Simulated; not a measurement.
**Al, diamond: geometry optimisation**

Theory: DFT, RPBE, plane waves (420 eV) with PAW, scalar-relativistic. The PAW files were generated under PBE, with cores re-solved for the functional.

k-point mesh 10×10×10, Fermi-Dirac smearing 0.1 eV, no spin polarisation. Cell and atoms relax.

Starting structure:

```yaml
crystal:
  lattice:
    - [0.00000, 2.81947, 2.81947]
    - [2.81947, 0.00000, 2.81947]
    - [2.81947, 2.81947, 0.00000]
  atoms:
    - { symbol: Al, position: [0.12500, 0.12500, 0.12500] }
    - { symbol: Al, position: [0.87500, 0.87500, 0.87500] }
```

The pressure at the start is 13.3 GPa. By how much does the volume change?

From 22.41 to 28.34 Å³ per atom, 26.4 %. The final cell has a = 6.097 Å.

How much energy does the relaxation gain?

202.2 meV per atom.

Time and hardware: the RPBE relaxation behind this (2 atoms in its input) took 3.8 s on 2 threads (processor not recorded). The program was a development build.
